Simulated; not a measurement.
# The perfect (5,0) GaN nanotube

Aim: is the (5,0) GaN nanotube a metal or a semiconductor?

Method: DFT PBE, plane waves, PAW; relaxation of a wire's period, in the first sound run; inputs show where later runs differ.

Most raw output is cut from this account.

## Step 1: The starting structure

The cell holds 20 atoms: 10 Ga and 10 N. Its edges and angles: a = 11.900 Å, b = 11.650 Å, c = 5.550 Å, α = 90.0°, β = 90.0°, γ = 90.0°. Vacuum lies along a and b. The structure's axis is c.

Coordinates:

```cif
data_structure
_symmetry_space_group_name_H-M 'P 1'
_symmetry_Int_Tables_number 1
_cell_length_a 11.9000
_cell_length_b 11.6500
_cell_length_c 5.5500
_cell_angle_alpha 90.000
_cell_angle_beta 90.000
_cell_angle_gamma 90.000
_cell_volume 769.42
loop_
_atom_site_label
_atom_site_type_symbol
_atom_site_fract_x
_atom_site_fract_y
_atom_site_fract_z
_atom_site_occupancy
Ga1 Ga 0.32664 0.62866 0.00000 1
Ga2 Ga 0.32664 0.37136 0.00000 1
Ga3 Ga 0.56621 0.70817 0.00000 1
Ga4 Ga 0.56621 0.29185 0.00000 1
Ga5 Ga 0.71427 0.50001 0.00000 1
N6 N 0.32664 0.62866 0.33333 1
N7 N 0.32664 0.37136 0.33333 1
N8 N 0.56621 0.70817 0.33333 1
N9 N 0.56621 0.29185 0.33333 1
N10 N 0.71427 0.50001 0.33333 1
Ga11 Ga 0.28571 0.50001 0.50000 1
Ga12 Ga 0.43378 0.70817 0.50000 1
Ga13 Ga 0.43378 0.29185 0.50000 1
Ga14 Ga 0.67334 0.62866 0.50000 1
Ga15 Ga 0.67334 0.37136 0.50000 1
N16 N 0.28571 0.50001 0.83333 1
N17 N 0.43378 0.70817 0.83333 1
N18 N 0.43378 0.29185 0.83333 1
N19 N 0.67334 0.62866 0.83333 1
N20 N 0.67334 0.37136 0.83333 1
```

## Step 2: Relaxation of atoms and period

Band widths follow the bond lengths, so the wire is relaxed first. The atoms and the third cell vector are free; the box across stays fixed as vacuum. A Fermi-Dirac smearing is set since the result may be a metal. The pressure printed is a third of the stress's trace over the whole box, vacuum included; only the stress along the axis is relaxed.

The input, input.yaml:

```yaml
crystal:
  lattice:
    - [11.9, 0.0, 0.0]
    - [0.0, 11.65, 0.0]
    - [0.0, 0.0, 5.55]
  atoms:
    - { symbol: Ga, position: [0.326637549, 0.628659802, 0.0] }
    - { symbol: Ga, position: [0.326637549, 0.371356566, 0.0] }
    - { symbol: Ga, position: [0.566206503, 0.708170874, 0.0] }
    - { symbol: Ga, position: [0.566206503, 0.291845494, 0.0] }
    - { symbol: Ga, position: [0.714268259, 0.500008184, 0.0] }
    - { symbol: "N", position: [0.326637549, 0.628659802, 0.333333333] }
    - { symbol: "N", position: [0.326637549, 0.371356566, 0.333333333] }
    - { symbol: "N", position: [0.566206503, 0.708170874, 0.333333333] }
    - { symbol: "N", position: [0.566206503, 0.291845494, 0.333333333] }
    - { symbol: "N", position: [0.714268259, 0.500008184, 0.333333333] }
    - { symbol: Ga, position: [0.285714286, 0.500008184, 0.5] }
    - { symbol: Ga, position: [0.433776042, 0.708170874, 0.5] }
    - { symbol: Ga, position: [0.433776042, 0.291845494, 0.5] }
    - { symbol: Ga, position: [0.673344996, 0.628659802, 0.5] }
    - { symbol: Ga, position: [0.673344996, 0.371356566, 0.5] }
    - { symbol: "N", position: [0.285714286, 0.500008184, 0.833333333] }
    - { symbol: "N", position: [0.433776042, 0.708170874, 0.833333333] }
    - { symbol: "N", position: [0.433776042, 0.291845494, 0.833333333] }
    - { symbol: "N", position: [0.673344996, 0.628659802, 0.833333333] }
    - { symbol: "N", position: [0.673344996, 0.371356566, 0.833333333] }
kpoints:
  mp_grid: { grid: [1, 1, 15] }
scf:
  occupations: { method: fermi_dirac, width: 0.05 }
hamiltonian:
  xc: pbe
relax:
  cell: { fix: [a, b, alpha, beta, gamma] }
  max_steps: 45
  f_tol: 0.03
```

Command:

```sh
$ dft run input.yaml --threads 4 --pin off --max-ram 16384MiB --backend cpu --events-out ev --progress --plain --runs-dir out
```

It took 3.4 min on 4 threads of Arm Neoverse N1, shared host; peak memory 1.9 GiB.

Step by step:

| step | energy less that of the first step (eV) | largest force component (eV/Å) | pressure (GPa) | volume (Å³) |
| --- | --- | --- | --- | --- |
| 1 | 0.0000 | 1.3600 | 2.60 | 769.42 |
| 2 | -1.2464 | 0.5155 | 1.07 | 761.60 |
| 3 | -1.4407 | 0.0848 | 0.04 | 757.06 |
| 4 | -1.4437 | 0.0584 | -0.12 | 756.99 |
| 5 | -1.4464 | 0.0068 | 0.02 | 756.99 |
| 6* | -1.4368 | 0.0073 | 0.00 | 756.99 |

Relaxation steps marked * repeat the geometry before them on a plane-wave basis chosen anew for their cell, so energy and pressure can jump there.

The run keeps the 4 symmetry operations that it works with, so distortions that break them were not tested.

| cell as run | before | after | change |
| --- | --- | --- | --- |
| c (Å) | 5.550 | 5.460 | -1.6 % |

The atoms that moved most (Å, along periodic axes as changes of fractional coordinates times the final cell, across vacuum about the mean position):

| atom | dx | dy | dz | length |
| --- | --- | --- | --- | --- |
| N16 | -0.232 | 0.000 | 0.016 | 0.232 |
| N10 | 0.232 | 0.000 | 0.016 | 0.232 |
| N6 | -0.186 | 0.134 | 0.016 | 0.229 |
| N7 | -0.186 | -0.134 | 0.016 | 0.229 |
| N19 | 0.186 | 0.134 | 0.016 | 0.229 |
| N20 | 0.186 | -0.134 | 0.016 | 0.229 |
| N9 | 0.070 | -0.214 | 0.016 | 0.226 |
| N18 | -0.070 | -0.214 | 0.016 | 0.226 |

The relaxed structure:

```cif
data_structure
_symmetry_space_group_name_H-M 'P 1'
_symmetry_Int_Tables_number 1
_cell_length_a 11.9000
_cell_length_b 11.6500
_cell_length_c 5.4603
_cell_angle_alpha 90.000
_cell_angle_beta 90.000
_cell_angle_gamma 90.000
_cell_volume 756.99
loop_
_atom_site_label
_atom_site_type_symbol
_atom_site_fract_x
_atom_site_fract_y
_atom_site_fract_z
_atom_site_occupancy
Ga1 Ga 0.32497 0.62977 0.99711 1
Ga2 Ga 0.32497 0.37025 0.99711 1
Ga3 Ga 0.56681 0.70986 0.99708 1
Ga4 Ga 0.56681 0.29016 0.99708 1
Ga5 Ga 0.71644 0.50001 0.99712 1
N6 N 0.31104 0.64014 0.33624 1
N7 N 0.31104 0.35988 0.33624 1
N8 N 0.57211 0.72657 0.33620 1
N9 N 0.57211 0.27345 0.33620 1
N10 N 0.73372 0.50001 0.33628 1
Ga11 Ga 0.28354 0.50001 0.49712 1
Ga12 Ga 0.43317 0.70986 0.49708 1
Ga13 Ga 0.43317 0.29016 0.49708 1
Ga14 Ga 0.67502 0.62977 0.49711 1
Ga15 Ga 0.67502 0.37025 0.49711 1
N16 N 0.26626 0.50001 0.83628 1
N17 N 0.42787 0.72657 0.83620 1
N18 N 0.42787 0.27345 0.83620 1
N19 N 0.68894 0.64014 0.83624 1
N20 N 0.68894 0.35988 0.83624 1
```

This step gave:

```yaml
cell_length_along_the_wire: 5.460 Å
```

The cell's length comes to 5.460 Å with spin left out.

## Step 3: The wire at its relaxed period

This step: DFT PBE, plane waves, PAW; bands of a perfect wire.

At the relaxed period the bands are computed along the axis; those that cross an energy going forward count the channels that a perfect wire would open there.

The input, input.yaml:

```yaml
crystal:
  lattice:
    - [11.9, 0.0, 0.0]
    - [0.0, 11.65, 0.0]
    - [0.0, 0.0, 5.4602952268]
  atoms:
    - { symbol: Ga, position: [0.324965336, 0.629765826, 0.997112631] }
    - { symbol: Ga, position: [0.324965336, 0.370250542, 0.997112631] }
    - { symbol: Ga, position: [0.566808349, 0.709858213, 0.997082207] }
    - { symbol: Ga, position: [0.566808349, 0.290158155, 0.997082207] }
    - { symbol: Ga, position: [0.716438205, 0.500008184, 0.997122488] }
    - { symbol: "N", position: [0.311043141, 0.640138443, 0.336235642] }
    - { symbol: "N", position: [0.311043141, 0.359877925, 0.336235642] }
    - { symbol: "N", position: [0.572113239, 0.726565929, 0.336202314] }
    - { symbol: "N", position: [0.572113239, 0.273450439, 0.336202314] }
    - { symbol: "N", position: [0.733722602, 0.500008184, 0.336278588] }
    - { symbol: Ga, position: [0.28354434, 0.500008184, 0.497122488] }
    - { symbol: Ga, position: [0.433174196, 0.709858213, 0.497082207] }
    - { symbol: Ga, position: [0.433174196, 0.290158155, 0.497082207] }
    - { symbol: Ga, position: [0.675017209, 0.629765826, 0.497112631] }
    - { symbol: Ga, position: [0.675017209, 0.370250542, 0.497112631] }
    - { symbol: "N", position: [0.266259943, 0.500008184, 0.836278588] }
    - { symbol: "N", position: [0.427869306, 0.726565929, 0.836202314] }
    - { symbol: "N", position: [0.427869306, 0.273450439, 0.836202314] }
    - { symbol: "N", position: [0.688939404, 0.640138443, 0.836235642] }
    - { symbol: "N", position: [0.688939404, 0.359877925, 0.836235642] }
kpoints:
  mp_grid: { grid: [1, 1, 15] }
  band_path: { path: ["Γ", Z], npoints: 90 }
scf:
  occupations: { method: fermi_dirac, width: 0.05 }
hamiltonian:
  xc: pbe
output:
  dos: { e_range: [-5, 4] }
  write_potential: true
  write_density: true
  volumetric_format: npy
```

It took 5.4 min on 4 threads; peak memory 4.7 GiB; 22 min of CPU time.

This step gave:

| Item | Value |
| --- | --- |
| band gap | 1.705 eV |

The electronic bands at the labelled points (eV, zero at the Fermi level; v1 is the highest filled band, c1 the lowest empty one):

| point | v4 | v3 | v2 | v1 | c1 | c2 | c3 | c4 |
| --- | --- | --- | --- | --- | --- | --- | --- | --- |
| Γ | -1.27 | -1.20 | -0.91 | -0.90 | 0.80 | 1.90 | 2.44 | 2.46 |
| halfway | -1.47 | -1.46 | -1.00 | -0.99 | 1.66 | 2.00 | 2.78 | 2.80 |
| Z | -1.24 | -1.24 | -1.23 | -1.23 | 2.38 | 2.38 | 2.99 | 2.99 |

The gap is 1.70 eV, with spin left out.

The path shows a direct gap of 1.70 eV (valence top at Γ, conduction bottom at Γ).

## Step 4: At a strained period, period over the relaxed period 0.96, k-mesh 1×1×12

This step: DFT PBE, plane waves, PAW; relaxation at a fixed period.

The period is set to 0.96 times the relaxed one and the atoms relax within it: strain changes bond lengths and angles, which shifts the bands against each other. Against the first PBE run of this kind, the mesh along the wire has 12 points against 15.

The cell differs from the one that the last finished run ended in (c 5.460 → 5.242 Å).

input.yaml, as its differences from that of step 3:

```diff
@@ -4,3 +4,3 @@
     - [0.0, 11.65, 0.0]
-    - [0.0, 0.0, 5.4602952268]
+    - [0.0, 0.0, 5.2418834177]
   atoms:
@@ -27,3 +27,3 @@
 kpoints:
-  mp_grid: { grid: [1, 1, 15] }
+  mp_grid: { grid: [1, 1, 12] }
   band_path: { path: ["Γ", Z], npoints: 90 }
@@ -33,6 +33,6 @@
   xc: pbe
+relax:
+  max_steps: 40
+  f_tol: 0.02
 output:
-  dos: { e_range: [-5, 4] }
-  write_potential: true
-  write_density: true
-  volumetric_format: npy
+  stress: true
```

Elapsed: 6.2 min, on 4 threads; peak memory 4.6 GiB.

Relaxation path:

| step | energy less that of the first step (eV) | largest force component (eV/Å) |
| --- | --- | --- |
| 1 | 0.0000 | 0.9443 |
| 2 | -0.2214 | 0.5755 |
| 3 | -0.3396 | 0.0740 |
| 4 | -0.3455 | 0.0277 |
| 5 | -0.3461 | 0.0033 |

Forces are held to the 4 operations that the run works with; a distortion that breaks them can't arise in this run.

The atoms that moved most (Å):

| atom | dx | dy | dz | length |
| --- | --- | --- | --- | --- |
| N10 | 0.066 | 0.000 | 0.027 | 0.071 |
| N16 | -0.066 | 0.000 | 0.027 | 0.071 |
| N19 | 0.053 | 0.038 | 0.027 | 0.071 |
| N6 | -0.053 | 0.038 | 0.027 | 0.071 |
| N20 | 0.053 | -0.038 | 0.027 | 0.071 |
| N7 | -0.053 | -0.038 | 0.027 | 0.071 |
| N9 | 0.020 | -0.061 | 0.027 | 0.070 |
| N18 | -0.020 | -0.061 | 0.027 | 0.070 |

The relaxed structure:

```cif
data_structure
_symmetry_space_group_name_H-M 'P 1'
_symmetry_Int_Tables_number 1
_cell_length_a 11.9000
_cell_length_b 11.6500
_cell_length_c 5.2419
_cell_angle_alpha 90.000
_cell_angle_beta 90.000
_cell_angle_gamma 90.000
_cell_volume 726.71
loop_
_atom_site_label
_atom_site_type_symbol
_atom_site_fract_x
_atom_site_fract_y
_atom_site_fract_z
_atom_site_occupancy
Ga1 Ga 0.32207 0.63188 0.99192 1
Ga2 Ga 0.32207 0.36813 0.99192 1
Ga3 Ga 0.56791 0.71327 0.99188 1
Ga4 Ga 0.56791 0.28675 0.99188 1
Ga5 Ga 0.72004 0.50001 0.99194 1
N6 N 0.30661 0.64341 0.34143 1
N7 N 0.30661 0.35661 0.34143 1
N8 N 0.57380 0.73182 0.34139 1
N9 N 0.57380 0.26820 0.34139 1
N10 N 0.73924 0.50001 0.34149 1
Ga11 Ga 0.27994 0.50001 0.49194 1
Ga12 Ga 0.43207 0.71327 0.49188 1
Ga13 Ga 0.43207 0.28675 0.49188 1
Ga14 Ga 0.67792 0.63188 0.49192 1
Ga15 Ga 0.67792 0.36813 0.49192 1
N16 N 0.26074 0.50001 0.84149 1
N17 N 0.42619 0.73182 0.84139 1
N18 N 0.42619 0.26820 0.84139 1
N19 N 0.69337 0.64341 0.84143 1
N20 N 0.69337 0.35661 0.84143 1
```

This step gave:

```
band gap : 1.824 eV
```

Electronic bands along the path, in eV, zero at the Fermi level; v1 is the highest filled band, c1 the lowest empty one:

| point | v4 | v3 | v2 | v1 | c1 | c2 | c3 | c4 |
| --- | --- | --- | --- | --- | --- | --- | --- | --- |
| Γ | -1.32 | -1.00 | -0.99 | -0.95 | 0.88 | 1.99 | 2.55 | 2.57 |
| halfway | -1.55 | -1.55 | -1.08 | -1.08 | 1.74 | 1.99 | 2.90 | 2.92 |
| Z | -1.33 | -1.33 | -1.32 | -1.32 | 2.39 | 2.39 | 2.97 | 2.97 |

The gap is 1.82 eV, against 1.70 eV under PBE at the relaxed period.

## Step 5: At a strained period, period over the relaxed period 0.98, k-mesh 1×1×12

The period is set to 0.98 times the relaxed one and the atoms relax within it: strain changes bond lengths and angles, which shifts the bands against each other. Against the first PBE run of this kind, the mesh along the wire has 12 points against 15.

The cell differs from the one that the last finished run ended in (c 5.242 → 5.351 Å).

input.yaml, as its differences from that of step 4:

```diff
@@ -4,3 +4,3 @@
     - [0.0, 11.65, 0.0]
-    - [0.0, 0.0, 5.2418834177]
+    - [0.0, 0.0, 5.3510893223]
   atoms:
```

Run time: 6 min. Hardware: 4 threads; peak memory 4.6 GiB.

Relaxation path:

| step | energy less that of the first step (eV) | largest force component (eV/Å) |
| --- | --- | --- |
| 1 | 0.0000 | 0.3988 |
| 2 | -0.0481 | 0.2485 |
| 3 | -0.0726 | 0.0349 |
| 4 | -0.0739 | 0.0149 |

The run keeps the 4 symmetry operations that it works with, so distortions that break them were not tested.

The atoms that moved most (Å):

| atom | dx | dy | dz | length |
| --- | --- | --- | --- | --- |
| N16 | -0.034 | 0.000 | 0.013 | 0.036 |
| N10 | 0.034 | 0.000 | 0.013 | 0.036 |
| N7 | -0.027 | -0.020 | 0.013 | 0.036 |
| N6 | -0.027 | 0.020 | 0.013 | 0.036 |
| N20 | 0.027 | -0.020 | 0.013 | 0.036 |
| N19 | 0.027 | 0.020 | 0.013 | 0.036 |
| N17 | -0.010 | 0.031 | 0.013 | 0.035 |
| N8 | 0.010 | 0.031 | 0.013 | 0.035 |

The relaxed structure:

```xyz
20
Lattice="11.9000 0.0000 0.0000 0.0000 11.6500 0.0000 0.0000 0.0000 5.3511" Properties=species:S:1:pos:R:3
Ga    3.8505    7.3485    5.3230
Ga    3.8505    4.3016    5.3230
Ga    6.7513    8.2887    5.3228
Ga    6.7513    3.3615    5.3228
Ga    8.5462    5.8251    5.3231
N     3.6741    7.4773    1.8119
N     3.6741    4.1729    1.8119
N     6.8185    8.4959    1.8117
N     6.8185    3.1542    1.8117
N     8.7653    5.8251    1.8122
Ga    3.3536    5.8251    2.6475
Ga    5.1485    8.2887    2.6472
Ga    5.1485    3.3615    2.6472
Ga    8.0492    7.3485    2.6474
Ga    8.0492    4.3016    2.6474
N     3.1345    5.8251    4.4877
N     5.0813    8.4959    4.4872
N     5.0813    3.1542    4.4872
N     8.2257    7.4773    4.4875
N     8.2257    4.1729    4.4875
```

Electronic bands along the path, in eV, zero at the Fermi level; v1 is the highest filled band, c1 the lowest empty one:

| point | v4 | v3 | v2 | v1 | c1 | c2 | c3 | c4 |
| --- | --- | --- | --- | --- | --- | --- | --- | --- |
| Γ | -1.30 | -1.07 | -0.95 | -0.95 | 0.85 | 1.96 | 2.50 | 2.53 |
| halfway | -1.53 | -1.51 | -1.04 | -1.04 | 1.70 | 2.00 | 2.85 | 2.87 |
| Z | -1.28 | -1.28 | -1.27 | -1.27 | 2.39 | 2.39 | 2.98 | 2.98 |

The gap is 1.80 eV, against 1.70 eV under PBE at the relaxed period.

## Step 6: At a strained period, period over the relaxed period 1.02, k-mesh 1×1×11

The period is set to 1.02 times the relaxed one and the atoms relax within it: strain changes bond lengths and angles, which shifts the bands against each other. Against the first PBE run of this kind, the mesh along the wire has 11 points against 15.

The cell differs from the one that the last finished run ended in (c 5.351 → 5.570 Å).

input.yaml, as its differences from that of step 5:

```diff
@@ -4,3 +4,3 @@
     - [0.0, 11.65, 0.0]
-    - [0.0, 0.0, 5.3510893223]
+    - [0.0, 0.0, 5.5695011314]
   atoms:
@@ -27,3 +27,3 @@
 kpoints:
-  mp_grid: { grid: [1, 1, 12] }
+  mp_grid: { grid: [1, 1, 11] }
   band_path: { path: ["Γ", Z], npoints: 90 }
```

Run time: 6.1 min. Hardware: 4 threads; peak memory 4.8 GiB; 24 min of CPU time.

Relaxation path:

| step | energy less that of the first step (eV) | largest force component (eV/Å) |
| --- | --- | --- |
| 1 | 0.0000 | 0.2946 |
| 2 | -0.0364 | 0.1913 |
| 3 | -0.0534 | 0.0335 |
| 4 | -0.0546 | 0.0111 |

The run keeps the 4 symmetry operations that it works with, so distortions that break them were not tested.

The atoms that moved most (Å):

| atom | dx | dy | dz | length |
| --- | --- | --- | --- | --- |
| N8 | -0.009 | -0.029 | -0.012 | 0.033 |
| N17 | 0.009 | -0.029 | -0.012 | 0.033 |
| N9 | -0.009 | 0.029 | -0.012 | 0.033 |
| N18 | 0.009 | 0.029 | -0.012 | 0.033 |
| N7 | 0.024 | 0.018 | -0.012 | 0.032 |
| N6 | 0.024 | -0.018 | -0.012 | 0.032 |
| N20 | -0.024 | 0.018 | -0.012 | 0.032 |
| N19 | -0.024 | -0.018 | -0.012 | 0.032 |

Final coordinates:

```xyz
20
Lattice="11.9000 0.0000 0.0000 0.0000 11.6500 0.0000 0.0000 0.0000 5.5695" Properties=species:S:1:pos:R:3
Ga    3.8821    7.3258    5.5653
Ga    3.8821    4.3244    5.5653
Ga    6.7393    8.2519    5.5651
Ga    6.7393    3.3983    5.5651
Ga    8.5071    5.8251    5.5654
N     3.7256    7.4399    1.8608
N     3.7256    4.2103    1.8608
N     6.7988    8.4355    1.8606
N     6.7988    3.2147    1.8606
N     8.7016    5.8251    1.8610
Ga    3.3927    5.8251    2.7806
Ga    5.1605    8.2519    2.7804
Ga    5.1605    3.3983    2.7804
Ga    8.0177    7.3258    2.7806
Ga    8.0177    4.3244    2.7806
N     3.1982    5.8251    4.6458
N     5.1010    8.4355    4.6453
N     5.1010    3.2147    4.6453
N     8.1742    7.4399    4.6455
N     8.1742    4.2103    4.6455
```

Electronic bands along the path, in eV, zero at the Fermi level; v1 is the highest filled band, c1 the lowest empty one:

| point | v4 | v3 | v2 | v1 | c1 | c2 | c3 | c4 |
| --- | --- | --- | --- | --- | --- | --- | --- | --- |
| Γ | -1.24 | -1.23 | -0.85 | -0.84 | 0.75 | 1.85 | 2.37 | 2.39 |
| halfway | -1.40 | -1.38 | -0.94 | -0.93 | 1.61 | 1.99 | 2.71 | 2.73 |
| Z | -1.17 | -1.17 | -1.16 | -1.16 | 2.39 | 2.39 | 2.99 | 2.99 |

The gap is 1.59 eV, against 1.70 eV under PBE at the relaxed period.

(Part 1 of 2 ends here.)

[Logs are printed without paths, hosts, clocks, repeated set-up lines and the standing remarks that a program may print on its own settings, such as how far it seeks lower states.]

[Hosts, paths, dates, database ids (printed as entryN), source tags and the programs' standing remarks are cut or masked in the printed files.]
